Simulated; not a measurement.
A 15-atom cell of Y2Sc4O9 built on the B-type structure (relaxed group C2/m), relaxed with r2SCAN. It is monoclinic, C2/m (No. 12); conventional cell a = 13.666 Å, b = 3.278 Å, c = 8.176 Å, β = 101.6°, 11.96 Å³ an atom. Y is surrounded by 7 O at 2.21–2.43 Å; Sc is surrounded by 6 O at 2.07–2.27 Å; Sc is surrounded by 7 O at 2.09–2.63 Å; O is surrounded by 3 Sc at 2.07–2.30 Å and 2 Y at 2.38 Å; O is surrounded by 4 Sc at 2.08–2.13 Å; O is surrounded by 1 Sc at 2.09 Å and 3 Y at 2.21–2.43 Å; O is surrounded by 2 Sc at 2.07 Å and 2 Y at 2.26–2.37 Å; O is surrounded by 6 Sc at 2.27–2.63 Å.

4 runs of the program on this cell differ in the functional (and in the settings that go with it). Levels are in eV from each run's valence top; v1 is the last filled band, c1 the first empty one.

Run A, mean stress +3.1 GPa (compression positive):

| point | v2 | v1 | c1 | c2 |
| --- | --- | --- | --- | --- |
| Γ | -0.14 | 0.00 | 3.70 | 4.16 |
| C | -0.51 | -0.37 | 4.35 | 4.43 |
| Y₂ | -0.46 | -0.30 | 3.50 | 4.13 |
| M₂ | -0.39 | -0.15 | 3.77 | 3.93 |

Run B, mean stress -1.0 GPa (compression positive):

| point | v2 | v1 | c1 | c2 |
| --- | --- | --- | --- | --- |
| Γ | -0.14 | 0.00 | 5.39 | 5.87 |
| C | -0.53 | -0.43 | 6.08 | 6.19 |
| Y₂ | -0.51 | -0.34 | 5.13 | 5.88 |
| M₂ | -0.42 | -0.17 | 5.41 | 5.67 |

Run C, mean stress -1.0 GPa (compression positive):

| point | v2 | v1 | c1 | c2 |
| --- | --- | --- | --- | --- |
| Γ | -0.14 | 0.00 | 6.14 | 6.63 |
| C | -0.54 | -0.44 | 6.84 | 6.96 |
| Y₂ | -0.52 | -0.34 | 5.89 | 6.64 |
| M₂ | -0.42 | -0.17 | 6.16 | 6.43 |

Run D, mean stress 0.0 GPa (compression positive):

| point | v2 | v1 | c1 | c2 |
| --- | --- | --- | --- | --- |
| Γ | -0.14 | 0.00 | 4.20 | 4.67 |
| C | -0.51 | -0.37 | 4.84 | 4.95 |
| Y₂ | -0.46 | -0.31 | 4.00 | 4.64 |
| M₂ | -0.39 | -0.15 | 4.27 | 4.44 |

Problem. Match the runs to PBE, r2SCAN, HSE06, PBE0.

Solution. A is PBE, B is HSE06, C is PBE0, D is r2SCAN. In order of the gap: PBE 3.50, r2SCAN 4.00, HSE06 5.13, PBE0 5.89 eV. The stress vanishes for r2SCAN, which relaxed the cell.

All values are calculated for a non-magnetic cell, which may be hypothetical.

The stress of a hybrid is loosely converged in these runs.

The meshes of the hybrids are coarse, so their gaps aren't converged to the digits shown.

Wall times with 15 atoms in the input: PBE band structure, 6.2 s; r2SCAN single point, 6.5 s; r2SCAN relaxation, 30 s; PBE relaxation, 48 s; PBE0 single point, 75 s; HSE06 single point, 79 s. They ran on one NVIDIA H100 GPU, with 2 threads of AMD EPYC 7R13 (Zen 3). The times give a sense of scale, and aren't a controlled comparison. The hosts were shared with other jobs. The program was a development build.
